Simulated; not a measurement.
## Piezoelectric tensor of MgZnO2

Level of theory: DFT PBE, scalar-relativistic, plane waves, PAW. Settings: 420 eV plane-wave cutoff, Γ-centred 12×12×12 mesh, fixed occupations. No spin polarisation.

The cell, relaxed at this level:
```xyz
4
Lattice="1.6344 0.9436 5.2984 -1.6344 0.9436 5.2984 0.0000 -1.8872 5.2984" Properties=species:S:1:pos:R:3 pbc="T T T"
Mg    0.0000    0.0000    7.9253
Zn    0.0000    0.0000    0.0139
O     0.0000    0.0000    2.0096
O     0.0000    0.0000    9.9201
```

The cell was found from a structure generator's guess, not taken from experiment.

Problem. Give the relaxed-ion proper piezoelectric stress tensor e_iJ (C/m², Voigt columns xx yy zz yz xz xy).

Solution.
```
x    0.00  0.00  0.00  0.00 -0.37  0.55
y    0.55 -0.55  0.00 -0.37  0.00  0.00
z   -0.36 -0.36  0.80  0.00  0.00  0.00
```
Signs follow the orientation of the cell as given.

Problem. With the elastic constants (GPa, Voigt order)
C11 = 202.0, C12 = 91.6, C13 = 72.5, C14 = -23.7, C22 = 202.0, C23 = 72.5, C24 = 23.7, C33 = 212.6, C44 = 37.1, C55 = 37.1, C56 = -23.7, C66 = 55.2 GPa; the others vanish.
find the strain coefficients d = e·C⁻¹ (pC/N).

Solution.
```
x    0.0  0.0  0.0  0.0 -5.0  7.9
y    4.0 -4.0  0.0 -5.0  0.0  0.0
z   -2.6 -2.6  5.5  0.0  0.0  0.0
```

Time and hardware: the PBE elastic-constant run behind this (4 atoms in its input) took 37 min on one thread of Intel Xeon at 2.7 GHz, with a peak memory of 1.1 GiB. Launch command: `dft run input.yaml --threads 1 --pin off --max-ram 2560MiB --backend cpu --events-out ev --progress --plain --runs-dir out`. The host was shared, so the time is rough. The program was a development build.
